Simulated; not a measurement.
## TlGaSe₂, a known structure type with other elements, at an estimated volume

```yaml
crystal:
  lattice:
    - [3.25196, 5.63257, 0.00000]
    - [-3.25196, 5.63257, 0.00000]
    - [-3.25196, 1.87752, 5.58860]
  atoms:
    - { symbol: Se, position: [0.50000, 0.50000, 0.00000] }
    - { symbol: Se, position: [0.00000, 0.50000, 0.00000] }
    - { symbol: Se, position: [0.50000, 0.00000, 0.00000] }
    - { symbol: Se, position: [0.50000, 0.00000, 0.50000] }
    - { symbol: Tl, position: [0.12300, 0.75400, 0.36900] }
    - { symbol: Tl, position: [0.87700, 0.24600, 0.63100] }
    - { symbol: Ga, position: [0.38100, 0.23800, 0.14300] }
    - { symbol: Ga, position: [0.61900, 0.76200, 0.85700] }
```

Level: PBE, no spin polarisation; 420 eV; 6×6×6 Γ-centred mesh; fermi-dirac occupations (width 0.0172 eV); the program, fixed geometry.

Question: Describe some of the short contacts.

Answer: Se–Ga at 2.00 Å: least valence density 0.95 e/Å³ and ELF 0.49 there. Tl–Se at 3.83 Å: least valence density 0.06 e/Å³ and ELF 0.06 there, a closed-shell (ionic or weak) contact. Tl–Ga at 3.96 Å: least valence density 0.04 e/Å³ and ELF 0.04 there, a closed-shell (ionic or weak) contact. Both are smooth PAW fields, read partly inside the augmentation spheres.

Question: What does the stress say?

Answer: The pressure is 33.2 GPa (compression positive), so with the atoms held at these fractions the cell would first expand; the forces are large, so a full relaxation may end otherwise. The principal stresses 32.0, 32.0, 35.7 GPa differ, so its shape would change too.

Question: What is the character of the valence top and the conduction bottom?

Answer: Within 0.7 eV of the edges, the states project mainly on Se p (95 %) below the gap and on Tl p (84 %) above it.

Question: What is the band gap?

Answer: The gap is 0.06 eV, indirect (the least direct gap found is 0.07 eV).

Origin: a known structure type with other elements, at an estimated volume, so it need not be a known compound. Caveats: no spin-orbit coupling, which can shift this gap by tenths of an eV; atoms or cell far from equilibrium.

Run time: the run behind this (8 atoms in its input) needed 1.8 min (wall time) on one thread (processor not recorded). The program was a development build.
